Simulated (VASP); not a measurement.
# Be₈Te₇: saddle point by the improved dimer method

Be₈Te₇, defect, 15 atoms in the cell. PBE, improved dimer method; PAW potentials Te, Be (PBE set).

Path: a Te atom hops into a neighbouring Te vacancy; Atoms free in the vibrations (from 0): 0, 9, 10, 12, 13.

## Input

INCAR.step1:
```
SYSTEM = Be8Te7
  PREC = Accurate
  ENCUT = 250
  EDIFF = 1E-7
  ISMEAR = 0
  SIGMA = 0.05
  LREAL = .FALSE.
  LASPH = .TRUE.
  NELM = 100
  ALGO = Normal
  LWAVE = .FALSE.
  LCHARG = .FALSE.
  ISYM = 0
  KPAR = 4
  IBRION = 2
  NSW = 100
  ISIF = 2
  EDIFFG = -0.005
  POTIM = 0.5
```

INCAR.step2, as INCAR.step1 but for:
```
- EDIFF = 1E-7
- EDIFFG = -0.005
+ EDIFF = 1E-6
+ EDIFFG = -0.02
```

INCAR.step3, as INCAR.step2 but for:
```
- IBRION = 2
- NSW = 100
- ISIF = 2
- POTIM = 0.5
+ IBRION = 44
+ NSW = 300
```

INCAR.step4, as INCAR.step3 but for:
```
- EDIFF = 1E-6
- IBRION = 44
- NSW = 300
- EDIFFG = -0.02
+ EDIFF = 1E-7
+ IBRION = 5
+ NFREE = 2
+ POTIM = 0.015
+ NSW = 1
```

KPOINTS:
```
k-points
0
Gamma
  2 2 2
```

POSCAR.step1:
```
Be8Te7
1.0
    0.0000000000      5.5400000000      5.5400000000
    5.5400000000      0.0000000000      5.5400000000
    5.5400000000      5.5400000000      0.0000000000
Te Be
7 8
Direct
    0.3750000000      0.3750000000      0.8750000000
    0.3750000000      0.8750000000      0.3750000000
    0.3750000000      0.8750000000      0.8750000000
    0.8750000000      0.3750000000      0.3750000000
    0.8750000000      0.3750000000      0.8750000000
    0.8750000000      0.8750000000      0.3750000000
    0.8750000000      0.8750000000      0.8750000000
    0.0000000000      0.0000000000      0.0000000000
    0.0000000000      0.0000000000      0.5000000000
    0.0000000000      0.5000000000      0.0000000000
    0.0000000000      0.5000000000      0.5000000000
    0.5000000000      0.0000000000      0.0000000000
    0.5000000000      0.0000000000      0.5000000000
    0.5000000000      0.5000000000      0.0000000000
    0.5000000000      0.5000000000      0.5000000000
```

POSCAR.step2:
```
Be8Te7
1.0
    0.0000000000      5.5400000000      5.5400000000
    5.5400000000      0.0000000000      5.5400000000
    5.5400000000      5.5400000000      0.0000000000
Te Be
7 8
Direct
    0.3750000000      0.3750000000      1.3750000000
    0.3750000000      0.8750000000      0.3750000000
    0.3750000000      0.8750000000      0.8750000000
    0.8750000000      0.3750000000      0.3750000000
    0.8750000000      0.3750000000      0.8750000000
    0.8750000000      0.8750000000      0.3750000000
    0.8750000000      0.8750000000      0.8750000000
    0.0000000000      0.0000000000      0.0000000000
    0.0000000000      0.0000000000      0.5000000000
    0.0000000000      0.5000000000      0.0000000000
    0.0000000000      0.5000000000      0.5000000000
    0.5000000000      0.0000000000      0.0000000000
    0.5000000000      0.0000000000      0.5000000000
    0.5000000000      0.5000000000      0.0000000000
    0.5000000000      0.5000000000      0.5000000000
```

POSCAR.step3:
```
Be8Te7                                  
1.0
    0.0000000000      5.5400000000      5.5400000000
    5.5400000000      0.0000000000      5.5400000000
    5.5400000000      5.5400000000      0.0000000000
Te Be
7 8
Direct
    0.3387289028      0.3536265569      1.1362699512
    0.3752271740      0.8670235127      0.3604418506
    0.3744044702      0.8766440778      0.8537724607
    0.8613334939      0.3803546619      0.3689715316
    0.8788265944      0.3715036771      0.8564827242
    0.8761755448      0.8735780725      0.3586839726
    0.8729962016      0.8777085503      0.8593476762
   -0.0026818009      0.0014642419     -0.0122695892
    0.0032584610      0.0006425720      0.4820723459
    0.0038808783      0.5014058126     -0.0234997162
    0.0047066763      0.5001562764      0.4821006583
    0.4999796051      0.0041548834     -0.0207438190
    0.5048591349     -0.0066013257      0.4842277983
    0.5392547310      0.5322277253     -0.0545697313
    0.4940903138      0.4963665490      0.4845121259

    0.6814715570      0.6814715476      0.0000003901
   -0.0487581078     -0.0487575256     -0.0000000510
   -0.0485954183     -0.0485950316      0.0000001202
   -0.0487575720     -0.0487580307     -0.0000000258
   -0.0485949985     -0.0485953697      0.0000000159
   -0.0486765037     -0.0486765116      0.0000810725
   -0.0486765363     -0.0486766048     -0.0000814943
   -0.0495798027     -0.0495798068      0.0000029482
   -0.0477732931     -0.0477732890      0.0000029512
   -0.0614417587     -0.0359113585      0.0136655201
   -0.0359099318     -0.0614431374     -0.0136727684
   -0.0359113708     -0.0614418238      0.0136655869
   -0.0614431302     -0.0359099746     -0.0136727608
   -0.0751115500     -0.0751115285      0.0000043044
   -0.0222415829     -0.0222415550      0.0000041908
```

POSCAR.step4:
```
Be8Te7
1.0
    0.0000000000      5.5400000000      5.5400000000
    5.5400000000      0.0000000000      5.5400000000
    5.5400000000      5.5400000000      0.0000000000
Te Be
7 8
Selective dynamics
Direct
    0.3481602167      0.3485062486      0.1388047574  T T T
    0.3551047506      0.8281205377      0.3908928260  F F F
    0.3901163207      0.9259708485      0.8236628608  F F F
    0.8278444288      0.3555352531      0.3925744127  F F F
    0.9258099187      0.3905468251      0.8252307881  F F F
    0.8747400452      0.8752694073      0.3405862515  F F F
    0.8743640002      0.8747469954      0.8760794314  F F F
    0.0154273237      0.0157343640      0.9673620998  F F F
    0.9821351104      0.9825375543      0.5008015217  F F F
    0.0136083741      0.4929415057      0.0133701248  T T T
    0.0173300845      0.4937013108      0.4450559904  T T T
    0.4925103364      0.0147569687      0.0109964661  F F F
    0.4932001343      0.0169947841      0.4434208586  T T T
    0.5585274276      0.5586159525      0.9268765053  T T T
    0.4561619096      0.4562772881      0.5200853452  F F F
```

POSCAR.step5:
```
Be8Te7
1.0
    0.0000000000      5.5400000000      5.5400000000
    5.5400000000      0.0000000000      5.5400000000
    5.5400000000      5.5400000000      0.0000000000
Te Be
7 8
Selective dynamics
Direct
    0.3750277534      0.3750277562      0.8749722445  T T T
    0.3750277521      0.8749722465      0.3750277512  F F F
    0.3750277511      0.8749722391      0.8749722469  F F F
    0.8749722477      0.3750277543      0.3750277521  F F F
    0.8749722414      0.3750277546      0.8749722426  F F F
    0.8749722487      0.8749722322      0.3750277545  F F F
    0.8749999991      0.8750000024      0.8749999958  F F F
    0.0001541360      0.0001541380      0.0001541428  F F F
    0.0001541399      0.0001541377      0.4995375897  F F F
    0.0001541333      0.4995375988      0.0001541235  T T T
    0.0135790903      0.4954736352      0.4954736368  T T T
    0.4995375909      0.0001541376      0.0001541312  F F F
    0.4954736409      0.0135790833      0.4954736414  T T T
    0.4954736303      0.4954736388      0.0135791048  T T T
    0.4954736450      0.4954736453      0.4954736420  F F F
```

Commands (each step's output is kept before the next begins):
```
cat potpaw_PBE.64/Te/POTCAR potpaw_PBE.64/Be/POTCAR > POTCAR
cp INCAR.step1 INCAR
cp POSCAR.step1 POSCAR
mpirun -np 4 vasp_std > vasp.out
cp INCAR.step2 INCAR
cp POSCAR.step2 POSCAR
mpirun -np 4 vasp_std > vasp.out
# the block under the positions in POSCAR is the starting axis: the straight line between the two relaxed ends
cp INCAR.step3 INCAR
cp POSCAR.step3 POSCAR
mpirun -np 4 vasp_std > vasp.out
# POSCAR: the saddle point
cp INCAR.step4 INCAR
cp POSCAR.step4 POSCAR
mpirun -np 4 vasp_std > vasp.out
# POSCAR: the relaxed minimum
cp POSCAR.step5 POSCAR
mpirun -np 4 vasp_std > vasp.out
```

## Result

- Barrier (eV): 1.490
- Barrier with zero-point energies (eV): 1.449
- Imaginary frequency (cm⁻¹): 41
- Imaginary modes at the saddle: 1
- Attempt frequency (THz): 24.1
- Force evaluations of the dimer: 72
- Largest force left (eV/Å): 0.0129

Vibrations (cm⁻¹; a negative value is imaginary):

| Mode | Minimum | Saddle |
|---|---|---|
| 1 | 514 | 555 |
| 2 | 510 | 521 |
| 3 | 496 | 447 |
| 4 | 468 | 430 |
| 5 | 463 | 419 |
| 6 | 454 | 411 |
| 7 | 446 | 385 |
| 8 | 445 | 361 |
| 9 | 439 | 293 |
| 10 | 278 | 226 |
| 11 | 208 | 213 |
| 12 | 202 | 160 |
| 13 | 142 | 115 |
| 14 | 121 | 74 |
| 15 | 92 | -41 |

Harmonic rate, classical:

| Temperature (K) | Jumps per second |
|---|---|
| 300 | 2.2e-12 |
| 600 | 7.3 |
| 900 | 1.1e+05 |

The cell is TeBe (16 atoms) with one Te atom missing.

Limits: the cell holds 15 atoms, so the vacancy or interstitial meets its own images and the barrier isn't that of a lone defect; the attempt frequency counts five atoms alone, the hopping one and four around it, while all others are held.

VASP 6.6.1 took 1427 s on 4 cores (Intel Xeon Platinum 8259CL @ 2.50GHz (Skylake/Cascade Lake)), a shared host.
